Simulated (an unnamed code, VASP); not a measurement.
# Cross-check of B (linear B chain) between VASP and the unnamed code

Aim: how closely do two programs agree when they are given the same cell, functional and k mesh? The structure shown is the end of the unnamed-code relaxation below.

Method: plane waves, with VASP 6.6.1 beside it; PBE, in the unnamed code.

## Step 1: Starting point

The cell holds 1 atom: 1 B. Cell: a = 7.500 Å, b = 7.500 Å, c = 1.549 Å, α = 90.0°, β = 90.0°, γ = 90.0°. Vacuum lies along a and b. The structure's axis is c.

## Step 2: unnamed code: relaxation, PBE

The unnamed code runs on its default PAW (the set named soft_2) files.

This run makes the geometry at which the two programs are then compared.

Contents of input.yaml:

```yaml
crystal:
  lattice:
    - [7.5, 0.0, 0.0]
    - [0.0, 7.5, 0.0]
    - [0.0, 0.0, 1.5624]
  atoms:
    - { symbol: B, position: [0.5, 0.5, 0.0], spin: 0.3 }
magnetization:
  spin_polarized: true
kpoints:
  mp_grid: { grid: [1, 1, 52] }
scf:
  occupations: { method: fermi_dirac, width: 0.05 }
hamiltonian:
  xc: pbe
relax:
  cell: { fix: [a, b, alpha, beta, gamma] }
  max_steps: 60
```

Command:

```sh
dft run input.yaml --threads 4 --pin off --max-ram 8192MiB --backend cpu --events-out ev --progress --plain --runs-dir out
```

Numbers of over 12 decimals in the logs are rounded to 6 here.

What it wrote:

```text
Engine: dft, aarch64-unknown-linux-gnu
Pseudopotentials: kind: paw
Pseudopotential: B, paw, valence charge 3, recommended cutoff 420 eV (normal), B.paw
Functional definition: PBE
  parameter kappa = 0.804
  parameter beta = 0.066725
  exchange = pbe_x(kappa = kappa, mu = beta*pi^2/3)
  correlation = pbe_c(beta = beta)
Crystal: 1 atoms, lattice volume = 87.885 Å³
Basis set: ecut = 420 eV, 1733 PW (Γ), exchange–correlation on 108×108×24 points (8 copies of the dense FFT grid, shifted against one another)
Bands: 6, of which v1, the nominal top of the filled ones, is band 2 counted from 1 (1 counted from 0)
Symmetry: 16 space group operations
Space group: P4/mmm (ITA 123), of the structure as read, at distance tolerance 4.4e-5 Å
Magnetic group: BNS 123.339 (UNI 999), of the structure as read, at distance tolerance 4.4e-5 Å
k-points: 27 of 52
Non-local potential: B, projectors of the file, l = 0: 2, l = 1: 2, l = 2: 1
PAW form: soft (Blöchl's): semilocal exchange-correlation on the pseudo side does not see the compensation charge
PAW one-centre angular grid: B, 110 points (default); XC on 64 Gauss nodes
Initial density: superposition of atomic densities (neutral atoms: chi_scale 0, normalization atom)
Starting moments: Σ|m| = 0.3 μB on 1 of 1 site
Initial wavefunctions: pseudopotential atomic-orbital guess
Functional: x = pbe(κ = 0.804, μ = 0.219515), c = pbe(β = 0.066725)
SCF iter   1: F=—  HF=-154.910831 eV  |F-HF|=—  |Δ(HF+E_count)|=         —  Δρ=2.35e-2 (↑1.93e-2 ↓2.35e-2)  dr2=1.64e0  dr2_m=9.03e-3  M=0.125 μB ∫|m|=0.125 μB  β_m=0.30  ethr=3.10e-3  ⟨swp⟩=6.3  Hψ=2914  notcnv=0
preconditioner: auto → none  [insulator: Δε(μ)=0.137 eV  Ē_g=14.159 eV  σ=0.050 eV  W_gap=0.59  n_scr=8 (ndim 8)  ℏωp=6.9 eV  f_vac=0.588  D(μ)=0.56/eV (n_scr^D=4)  ε∞_Penn≈1.2]
SCF iter   2: F=—  HF=-154.428821 eV  |F-HF|=—  |Δ(HF+E_count)|=   4.82e-1  Δρ=1.45e-2 (↑1.14e-2 ↓1.45e-2)  dr2=5.24e-1  dr2_m=6.09e-3  M=0.107 μB ∫|m|=0.107 μB  β_m=0.30  ethr=3.10e-3  ⟨swp⟩=2.4  Hψ=1041  notcnv=0  defer=20
preconditioner: auto → LDOS  [metal: Δε(μ)=0.079 eV  Ē_g=13.345 eV  σ=0.050 eV  W_gap=0.38  n_scr=8 (ndim 8)  ℏωp=6.9 eV  f_vac=0.620  D(μ)=0.70/eV (n_scr^D=8)]
spin=Collinear: LDOS preconditioning applied to the charge; magnetization (m = ρ↑ − ρ↓) channel mixes plain (no charge-response kernel on spin).
SCF iter   3: F=—  HF=-154.228682 eV  |F-HF|=—  |Δ(HF+E_count)|=   2.00e-1  Δρ=3.81e-3 (↑3.81e-3 ↓3.08e-3)  dr2=1.64e-2  dr2_m=4.26e-3  M=0.085 μB ∫|m|=0.086 μB  β_m=0.30  ethr=3.10e-3  ⟨swp⟩=2.8  Hψ=633  notcnv=0  defer=20
SCF iter   4: F=—  HF=-154.228725 eV  |F-HF|=—  |Δ(HF+E_count)|=   4.31e-5  Δρ=2.69e-3 (↑2.69e-3 ↓2.53e-3)  dr2=5.83e-3  dr2_m=2.83e-3  M=0.067 μB ∫|m|=0.068 μB  β_m=0.30  ethr=5.46e-4  ⟨swp⟩=2.0  Hψ=598  notcnv=0  defer=33
SCF iter   5: F=—  HF=-154.230470 eV  |F-HF|=—  |Δ(HF+E_count)|=   1.74e-3  Δρ=1.64e-3 (↑1.64e-3 ↓1.54e-3)  dr2=1.67e-4  dr2_m=1.89e-3  M=0.051 μB ∫|m|=0.052 μB  β_m=0.30  ethr=1.94e-4  ⟨swp⟩=2.0  Hψ=486  notcnv=0  defer=33
SCF iter   6: F=—  HF=-154.232353 eV  |F-HF|=—  |Δ(HF+E_count)|=   1.88e-3  Δρ=1.30e-3 (↑1.30e-3 ↓1.29e-3)  dr2=5.03e-5  dr2_m=1.30e-3  M=0.039 μB ∫|m|=0.039 μB  β_m=0.30  ethr=5.56e-6  ⟨swp⟩=2.6  Hψ=480  notcnv=0  defer=33
SCF iter   7: F=—  HF=-154.233660 eV  |F-HF|=—  |Δ(HF+E_count)|=   1.31e-3  Δρ=1.04e-3 (↑1.04e-3 ↓1.04e-3)  dr2=6.24e-7  dr2_m=8.71e-4  M=0.029 μB ∫|m|=0.030 μB  β_m=0.30  ethr=1.68e-6  ⟨swp⟩=2.0  Hψ=593  notcnv=0  defer=33
SCF iter   8: F=—  HF=-154.234399 eV  |F-HF|=—  |Δ(HF+E_count)|=   7.39e-4  Δρ=8.44e-4 (↑8.44e-4 ↓8.44e-4)  dr2=2.11e-7  dr2_m=5.73e-4  M=0.022 μB ∫|m|=0.023 μB  β_m=0.30  ethr=2.08e-8  ⟨swp⟩=3.0  Hψ=464  notcnv=0  defer=33
Mixer restart at iter 8: flushing history
spin-set hold released at iteration 8 (site moments contracting): the magnetisation degrees of freedom join the quasi-Newton model from the next iteration; the mixer history was flushed
SCF iter   9: F=—  HF=-154.234901 eV  |F-HF|=—  |Δ(HF+E_count)|=   5.02e-4  Δρ=6.77e-4 (↑6.77e-4 ↓6.77e-4)  dr2=1.22e-7  dr2_m=3.70e-4  M=0.017 μB ∫|m|=0.018 μB  β_m=0.53  ethr=7.04e-9  ⟨swp⟩=3.1  Hψ=461  notcnv=0  defer=33
SCF iter  10: F=—  HF=-154.235810 eV  |F-HF|=—  |Δ(HF+E_count)|=   9.09e-4  Δρ=1.01e-4 (↑1.01e-4 ↓1.01e-4)  dr2=8.19e-10  dr2_m=8.21e-6  M=0.003 μB ∫|m|=0.003 μB  β_m=0.80  ethr=4.06e-9  ⟨swp⟩=3.8  Hψ=534  notcnv=0  defer=33
SCF iter  11: F=—  HF=-154.235841 eV  |F-HF|=—  |Δ(HF+E_count)|=   3.10e-5  Δρ=2.30e-5 (↑2.29e-5 ↓2.30e-5)  dr2=9.00e-11  dr2_m=4.24e-7  M=0.001 μB ∫|m|=0.001 μB  β_m=0.90  ethr=2.73e-11  ⟨swp⟩=5.1  Hψ=796  notcnv=0
SCF iter  12: F=—  HF=-154.235842 eV  |F-HF|=—  |Δ(HF+E_count)|=   1.41e-6  Δρ=5.20e-7 (↑5.20e-7 ↓5.07e-7)  dr2=1.09e-12  dr2_m=2.12e-10  M=0.000 μB ∫|m|=0.000 μB  β_m=0.95  ethr=3.00e-12  ⟨swp⟩=4.6  Hψ=744  notcnv=0
[...]
iter 5 did not close the SCF: its close was put off for a magnetic moment that had not settled (scf_convergence_deferred on its scf_iter line)
SCF iter   5: F=-154.238158 eV  HF=-154.238158 eV  |F-HF|=3.90e-10  |Δ(HF+E_count)|=   5.65e-9  Δρ=5.07e-7 (↑5.07e-7 ↓4.68e-7)  dr2=3.14e-11  dr2_m=1.78e-10  M=0.000 μB ∫|m|=0.000 μB  β_m=0.92  ethr=1.95e-10  ⟨swp⟩=1.4  Hψ=910  notcnv=0
iter 6 did not close the SCF: its close was put off for a magnetic moment that had not settled (scf_convergence_deferred on its scf_iter line)
SCF iter   6: F=-154.238158 eV  HF=-154.238158 eV  |F-HF|=1.01e-11  |Δ(HF+E_count)|=  5.49e-10  Δρ=8.13e-8 (↑7.47e-8 ↓8.13e-8)  dr2=6.83e-13  dr2_m=4.71e-12  M=0.000 μB ∫|m|=0.000 μB  β_m=0.96  ethr=1.05e-12  ⟨swp⟩=1.0  Hψ=915  notcnv=0
SCF iter   7: F=-154.238158 eV  HF=-154.238158 eV  |F-HF|=5.68e-14  |Δ(HF+E_count)|=  1.54e-11  Δρ=5.90e-9 (↑5.90e-9 ↓4.35e-9)  dr2=6.85e-15  dr2_m=1.83e-14  M=0.000 μB ∫|m|=0.000 μB  ethr=1.00e-12  ⟨swp⟩=1.0  Hψ=871  notcnv=0
the starting moments were not kept: the SCF closed with an absolute magnetisation of 1.0e-7 μB, where they sum to 0.3 μB in size (1 site). That is at most 0.1 of that sum. Measured as dr2_m measures the in/out step, that magnetisation stands 3.1e-15 eV from none, at or under the dr2_threshold of 1.0e-7 eV: it is no larger than a step whose dr2_m would equal this threshold.
SCF 2 converged in 7 iterations: F = -154.238158 eV  dr2 = 6.85e-15
  greatest PAW one-centre occupation: 0.596 electrons in one spin orbital (limit 2), on the B atom at site 0 (counted from 0), in its partial waves of l = 0
relax step   2: F+E_penalty+E_count = -154.23815758 eV  Δ(F+E_penalty+E_count) = -2.315e-3 eV  max|allowed force component| = 0.000e0 eV/Å  Δτ_max = 0.0000 Å  P = -0.097 GPa  Ω = 87.414 Å³  energy of the carried Pulay correction = +7.914e-5 eV  fix = [a, b, alpha, beta, gamma]  reactions: a +0.062, b +0.062 GPa  (7 SCF iters, dr2 threshold 1.00e-7 eV, accepted)
[...]
relax step   3: F+E_penalty+E_count = -154.23855667 eV  Δ(F+E_penalty+E_count) = -3.991e-4 eV  max|allowed force component| = 0.000e0 eV/Å  Δτ_max = 0.0000 Å  P = +0.045 GPa  Ω = 87.134 Å³  energy of the carried Pulay correction = +1.264e-4 eV  fix = [a, b, alpha, beta, gamma]  reactions: a +0.062, b +0.062 GPa  (6 SCF iters, dr2 threshold 1.00e-7 eV, accepted)
[...]
relax step   4: F+E_penalty+E_count = -154.23844643 eV  Δ(F+E_penalty+E_count) = +1.102e-4 eV  max|allowed force component| = 0.000e0 eV/Å  Δτ_max = 0.0000 Å  P = +0.043 GPa  Ω = 87.134 Å³  fix = [a, b, alpha, beta, gamma]  reactions: a +0.061, b +0.061 GPa  stress off target by 7.02e-3 GPa on what of the cell is left free  SCF on the basis re-selected at this cell (its energy is not comparable with the rows above)  (4 SCF iters)
basis re-selected at this cell: Δ(F+E_penalty+E_count) = +1.102e-4 eV, ΔP = -0.002 GPa vs the last step (what re-selecting the basis moved, of the pressure what is left beyond the Pulay correction that the steps carried, after the strain that the cell walked since its last selection, with what the two solves' SCF thresholds leave and, on support functions, any second-order correction that the steps lacked; it is no measure of the basis error at this ecutwfc). This SCF's stress stands 7.02e-3 GPa from its target on what of the cell is left free (relax.cell.stress_tol is 5.00e-2 GPa) and its largest allowed force component is 0.00e0 eV/Å (relax.f_tol is 1.00e-2 eV/Å): [rest of the remark cut]
SCF converged after 4 iterations
Magnetization: 0.0000 μB (1.5000 up, 1.5000 down)
Absolute magnetization: 0.0000 μB (∫|ρ↑−ρ↓|, with the PAW one-centre terms)
Spin contamination: 0.0000 ħ² per cell (⟨S²⟩ above its minimum at these occupations)
Per-site moments (μB) at R_I (Å): [(2.357552944001209e-8, 0.638982)]
Free energy (F): -154.238446 eV
Harris-Foulkes:  -154.238446 eV  (|F-HF|=2.16e-12)
Internal energy: -154.235215 eV  (E = F + TS)
E sigma→0 (E₀):  -154.236831 eV
Entropy (-TS):   -0.003232 eV (-3.232 meV/atom)
Fermi energy:    -4.521076 eV
--- Per-component energies (eV) ---
  E_band       = -25.423237
  E_kinetic    = 43.758101
  E_local      = -186.356920  (includes V_loc(G=0)·N_el)
  E_nonlocal   = 13.572526
  E_hartree    = 70.550116
  E_xc         = -29.654254
  E_vxc        = -34.684663  (∫ρ·V_xc dr)
  E_paw        = -78.720908  (= ΣΔE_a)
  E_vpaw       = -2.812531  (= ΣTr[D̂ρ^β])
  E_aug_tail   = -0.000003  (compensation charges beyond the density's cutoff)
  E_ewald      = 12.616128
  E_smearing   = -0.003232  (= −TS)
  E_closure    = -0.000000  (closes the sum)
  Σ components = -154.238446   (vs F -154.238446, Δ=0.00e0)
--- Forces (eV/Å), atoms counted from 1 ---
  atom   1  B      0.00000000    -0.00000000     0.00000000
  max |Σ_I F_I| component: 7.89e-31 eV/Å
--- Stress (GPa, compression-positive) ---
        0.061141       0.000000       0.000000
        0.000000       0.061141       0.000000
        0.000000       0.000000       0.007015
  P = ⅓ Tr σ = 0.0431 GPa (0.431 kbar)
--- Relaxed structure (3 steps of the walk, 3 accepted, 1 SCFs on fresh bases) ---
  F+E_penalty+E_count = -154.23844643 eV   max|allowed force component| = 0.000e0 eV/Å   (the final SCF, on the basis selected at the relaxed cell)
  cell:  # Å, volume = 87.1339 Å³
    - [7.5, 0.0, 0.0]
    - [0.0, 7.5, 0.0]
    - [0.0, 0.0, 1.549048]
  atoms:
    - { symbol: B, position: [0.5, 0.5, 0.0] }
```

Wall time 2.1 s (4 threads of Arm Neoverse V2, shared host).

In the SCF lines HF is the Harris–Foulkes energy and dr2 the Hartree energy of the density residual, in eV; the loop may stop once dr2 is under the threshold and the program's other checks hold. Hψ counts applications of the Hamiltonian.

## Step 3: VASP: single point, PBE

The same cell, functional, mesh and smearing now go to VASP, with its own data sets.

Lines of VASP's logs that name or quote its potential files are left out.

Contents of INCAR:

```
SYSTEM = B
PREC = Accurate
ENCUT = 500
EDIFF = 1E-06
NELM = 200
ISMEAR = -1
SIGMA = 0.05
LREAL = .FALSE.
ALGO = Normal
GGA = PE
NBANDS = 8
ISPIN = 2
MAGMOM = 0
LORBIT = 11
LWAVE = .FALSE.
LCHARG = .FALSE.
ISIF = 2
LASPH = .TRUE.
GGA_COMPAT = .FALSE.
```

Contents of POSCAR:

```
B
1.0
    7.5000000000      0.0000000000      0.0000000000
    0.0000000000      7.5000000000      0.0000000000
    0.0000000000      0.0000000000      1.5490475458
B
1
Direct
    0.5000000000      0.5000000000      0.0000000000
```

Contents of KPOINTS:

```
Automatic mesh
0
Gamma
1 1 52
0 0 0
```

PAW data sets: B (PBE family, release 64).

Command:

```sh
mpirun -np 1 vasp_std
```

What it wrote:

```text
[banner, memory and clock lines left out]
running    1 mpi-ranks, on    1 nodes
 distrk:  each k-point on    1 cores,    1 groups
 distr:  one band on    1 cores,    1 groups

 POSCAR found type information on POSCAR B
 POSCAR found :  1 types and       1 ions
 LDA part: xc-table for (Slater+PW92), standard interpolation
 POSCAR, INCAR and KPOINTS ok, starting setup
 FFT: planning ... GRIDC
 FFT: planning ... GRID_SOFT
 FFT: planning ... GRID
 WAVECAR not read
 entering main loop
       N       E                     dE             d eps       ncg     rms          rms(c)
DAV:   1     0.546352597145E+01    0.54635E+01   -0.10919E+03   872   0.201E+02
DAV:   2    -0.546635452951E+01   -0.10930E+02   -0.92680E+01  1128   0.380E+01
DAV:   3    -0.577013227555E+01   -0.30378E+00   -0.30299E+00  1144   0.862E+00
DAV:   4    -0.577138243641E+01   -0.12502E-02   -0.12500E-02  1360   0.548E-01
DAV:   5    -0.577138329825E+01   -0.86184E-06   -0.86238E-06  1128   0.117E-02    0.435E+00
DAV:   6    -0.524139882499E+01    0.52998E+00   -0.52028E-01   968   0.260E+00    0.238E+00
DAV:   7    -0.502749348074E+01    0.21391E+00   -0.76517E-01  1056   0.302E+00    0.358E-01
DAV:   8    -0.502848515378E+01   -0.99167E-03   -0.86610E-03  1008   0.583E-01    0.101E-01
DAV:   9    -0.502791535266E+01    0.56980E-03   -0.19865E-03  1048   0.148E-01    0.537E-02
DAV:  10    -0.502910835832E+01   -0.11930E-02   -0.14231E-03   888   0.114E-01    0.249E-02
DAV:  11    -0.502922924292E+01   -0.12088E-03   -0.33024E-05  1016   0.310E-02    0.138E-02
DAV:  12    -0.502944061295E+01   -0.21137E-03   -0.26601E-05  1056   0.250E-02    0.847E-03
DAV:  13    -0.502956597438E+01   -0.12536E-03   -0.12440E-05   976   0.154E-02    0.207E-03
DAV:  14    -0.502960921389E+01   -0.43240E-04   -0.31199E-06   960   0.766E-03    0.158E-03
DAV:  15    -0.502962414094E+01   -0.14927E-04   -0.18647E-06   928   0.549E-03    0.369E-04
DAV:  16    -0.502962423717E+01   -0.96233E-07   -0.21493E-08  1016   0.747E-04
   1 F= -.50296242E+01 E0= -.50280083E+01  d E =-.323190E-02  mag=     0.0000
```

From OUTCAR (step 3):

```text
ion  position               nearest neighbor table
   1  0.500  0.500  0.000-

  LATTYP: Found a simple tetragonal cell.
 ALAT       =     7.5000000000
 C/A-ratio  =     0.2065396728

 Subroutine GETGRP returns: Found 16 space group operations
 (whereof 16 operations were pure point group operations)

The static configuration has the point symmetry D_4h.

 Found     27 irreducible k-points:

   k-points           NKPTS =     27   k-points in BZ     NKDIM =     27   number of bands    NBANDS=      8

   dimension x,y,z NGX =    56 NGY =   56 NGZ =   12
   dimension x,y,z NGXF=   112 NGYF=  112 NGZF=   24

   ENCUT  =  500.0 eV  36.75 Ry    6.06 a.u.  13.67 13.67  2.82*2*pi/ulx,y,z

   NELECT =       3.0000    total number of electrons

 k-points in reciprocal lattice and weights: Automatic mesh
   0.00000000  0.00000000  0.00000000       0.019
   0.00000000  0.00000000  0.01923077       0.038
   0.00000000  0.00000000  0.03846154       0.038
   0.00000000  0.00000000  0.05769231       0.038
   0.00000000  0.00000000  0.07692308       0.038
   0.00000000  0.00000000  0.09615385       0.038
   0.00000000  0.00000000  0.11538462       0.038
   0.00000000  0.00000000  0.13461538       0.038
   0.00000000  0.00000000  0.15384615       0.038
[...]
0.00000000  0.00000000  0.48076923       0.038
   0.00000000  0.00000000  0.50000000       0.019

 average (electrostatic) potential at core
       1 -36.1891

 E-fermi :  -4.7832

 spin component 1
 k-point     1 :       0.0000    0.0000    0.0000
  band No.  band energies     occupation
      1     -12.9061      1.00000
      2      -5.7269      1.00000
      3      -5.7269      1.00000
      4      -0.0756      0.00000
      5       1.7730      0.00000
      6       2.7913      0.00000
      7       2.7913      0.00000
      8       3.3853      0.00000

 k-point     2 :       0.0000    0.0000    0.0192
  band No.  band energies     occupation
      1     -12.8918      1.00000
      2      -5.7047      1.00000
      3      -5.7047      1.00000
      4      -0.0536      0.00000
      5       1.7962      0.00000
      6       2.8143      0.00000
      7       2.8143      0.00000
      8       3.4085      0.00000

 k-point     3 :       0.0000    0.0000    0.0385
  band No.  band energies     occupation
      1     -12.8491      1.00000
      2      -5.6380      1.00000
      3      -5.6380      1.00000
      4       0.0125      0.00000
      5       1.8657      0.00000
      6       2.8831      0.00000
      7       2.8831      0.00000
      8       3.4780      0.00000

 k-point     4 :       0.0000    0.0000    0.0577
  band No.  band energies     occupation
      1     -12.7782      1.00000
      2      -5.5268      1.00000
      3      -5.5268      1.00000
      4       0.1227      0.00000
      5       1.9816      0.00000
      6       2.9979      0.00000
      7       2.9979      0.00000
      8       3.9570      0.00000

 k-point     5 :       0.0000    0.0000    0.0769
  band No.  band energies     occupation
      1     -12.6793      1.00000
      2      -5.3712      0.99999
      3      -5.3712      0.99999
      4       0.2767      0.00000
      5       2.1439      0.00000
      6       3.1586      0.00000
      7       3.1586      0.00000
      8       3.7561      0.00000

 k-point     6 :       0.0000    0.0000    0.0962
  band No.  band energies     occupation
      1     -12.5530      1.00000
      2      -5.1714      0.99957
      3      -5.1714      0.99957
      4       0.4744      0.00000
      5       2.3525      0.00000
      6       3.3652      0.00000
      7       3.3652      0.00000
      8       3.9648      0.00000

  Total        0.0304721      0.0304721     -0.0071783      0.0000000     -0.0000000      0.0000000
  in kB        0.5603067      0.5603067     -0.1319909      0.0000000     -0.0000000      0.0000000
  external PRESSURE =       0.3295409 kB  Pullay stress =       0.0000000 kB

  energy-cutoff  :      500.00
  volume of cell :       87.13
      direct lattice vectors                 reciprocal lattice vectors
     7.500000000  0.000000000  0.000000000     0.133333333  0.000000000  0.000000000
     0.000000000  7.500000000  0.000000000     0.000000000  0.133333333  0.000000000
     0.000000000  0.000000000  1.549047546     0.000000000  0.000000000  0.645557977

 POSITION                                       TOTAL-FORCE (eV/Angst)
 -----------------------------------------------------------------------------------
      3.75000      3.75000      0.00000         0.000000      0.000000      0.000000
 -----------------------------------------------------------------------------------
    total drift:                                0.000000      0.000000     -0.000000

  FREE ENERGIE OF THE ION-ELECTRON SYSTEM (eV)
  ---------------------------------------------------
  free  energy   TOTEN  =        -5.0296242372 eV

  energy  without entropy=       -5.0263923417  energy(sigma->0) =       -5.02800829

 total charge
# of ion       s       p       d       tot
------------------------------------------
    1        0.797   1.126   0.000   1.923

 magnetization (x)
# of ion       s       p       d       tot
------------------------------------------
    1        0.000   0.000   0.000   0.000

[... 6 further parts left out ...]
```

This run allows spin, but its moments start at zero, where symmetry between the spins tends to hold them. Its electron count is odd, so without a moment it is a metal by construction.

## Step 4: Side by side

Known differences besides the potentials themselves: the cutoff is 420 eV in the unnamed code and 500 eV in VASP; the unnamed code's pressure holds a Pulay correction, VASP's none. Total energies have different zeros and are not compared.

Both answers:

| quantity | unnamed code | VASP | difference |
| --- | --- | --- | --- |
| pressure (GPa) | 0.04 | 0.03 | +0.01 |

## Step 5: Results

| Item | Value |
| --- | --- |
| difference in pressure (single point, PBE) | 0.010 GPa |

**Reading.** The difference in pressure is 0.010 GPa (single point, PBE), within the 1 GPa picked in this series as the mark of a large difference. How closely two codes agree says nothing of how well the functional describes the real material.

[Lines on the potential files, build, host, timing and source positions are cut from VASP's logs without a mark.]

[Logs are printed without paths, hosts, clocks, repeated set-up lines and the standing remarks that a program may print on its own settings, such as how far it seeks lower states.]

[Hosts, paths, dates, database ids (printed as entryN), source tags and the programs' standing remarks are cut or masked in the printed files.]

[VASP runs that did not converge can be left out without a line of their own.]
